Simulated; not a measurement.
All numbers below come from an electronic-structure code, DFT PBE, scalar-relativistic, plane waves, PAW. All cells share a 420 eV cutoff and Γ-centred k meshes spaced at most about 0.3 Å⁻¹ (about 0.25 or finer for metals, 2π included). No spin polarisation.

Each guess is relaxed in cell and atoms at zero pressure, on a coarse mesh first where it starts far from rest and then on a converged one. The steps can't lower the symmetry of the start, but it can rise. Energies are static (0 K, no zero-point motion).

Two unrelaxed guesses for AsSe3:

A.

```cif
data_structure
_symmetry_space_group_name_H-M 'Fm-3m'
_symmetry_Int_Tables_number 225
_cell_length_a 9.9878
_cell_length_b 9.9878
_cell_length_c 9.9878
_cell_angle_alpha 90.000
_cell_angle_beta 90.000
_cell_angle_gamma 90.000
_cell_volume 996.35
loop_
_atom_site_label
_atom_site_type_symbol
_atom_site_symmetry_multiplicity
_atom_site_Wyckoff_symbol
_atom_site_fract_x
_atom_site_fract_y
_atom_site_fract_z
_atom_site_occupancy
As1 As 4 a 0.00000 0.00000 0.00000 1
As2 As 4 b 0.50000 0.00000 0.00000 1
Se1 Se 24 e 0.27600 0.00000 0.00000 1
```

B.

```cif
data_structure
_symmetry_space_group_name_H-M 'P4/mmm'
_symmetry_Int_Tables_number 123
_cell_length_a 2.9997
_cell_length_b 2.9997
_cell_length_c 12.1315
_cell_angle_alpha 90.000
_cell_angle_beta 90.000
_cell_angle_gamma 90.000
_cell_volume 109.16
loop_
_atom_site_label
_atom_site_type_symbol
_atom_site_symmetry_multiplicity
_atom_site_Wyckoff_symbol
_atom_site_fract_x
_atom_site_fract_y
_atom_site_fract_z
_atom_site_occupancy
As1 As 1 a 0.00000 0.00000 0.00000 1
Se1 Se 2 g 0.00000 0.00000 0.21363 1
Se2 Se 1 b 0.00000 0.00000 0.50000 1
```

Question: Which guess leads to the lower structure, and by how much?

Answer: B ends lower, by 0.53 eV/atom. A: Fm-3m at 31.1 Å³/atom → Pm-3m (ReO3 type) at 33.1 Å³/atom; B: P4/mmm at 27.3 Å³/atom → P4/mmm at 23.3 Å³/atom. Counting Se atoms around As (those within 1.25 times the shortest such distance or 1.15 times the sum of covalent radii), the end of A has As 6 and the end of B has As 2. End of A. Conventional cell: a = 5.095 Å. As is surrounded by 6 Se at 2.55 Å; Se has 2 As at 2.55 Å. End of B. Conventional cell: a = 2.751 Å, c = 12.290 Å. As is surrounded by 2 Se at 2.71 Å and 4 As at 2.75 Å; Se on a site of symmetry 4mm is surrounded by 1 As at 2.71 Å and 4 Se at 2.75 Å; around Se on a site of symmetry 4/mmm lie 4 Se at 2.75 Å.

Cells without such a test can be saddle points. Shaken at random and relaxed again, the end of B came back. Neither end is the lowest form computed: that has space group R-3m (No. 166) and lies 125 meV/atom below the better end. Even the lowest of the cells shown lies +0.12 eV/atom against the elements. No dispersion correction is applied, so the spacing and binding between layers, chains or molecules are poorly described (P4/mmm), and this can change margins and order among such cells. In Pm-3m, P4/mmm an odd number of electrons in the primitive cell allows no gap without spin; a larger cell or a magnetic state could open one. Some structure types and database cells were kept out of the candidates from the start, so a known form may be missing.
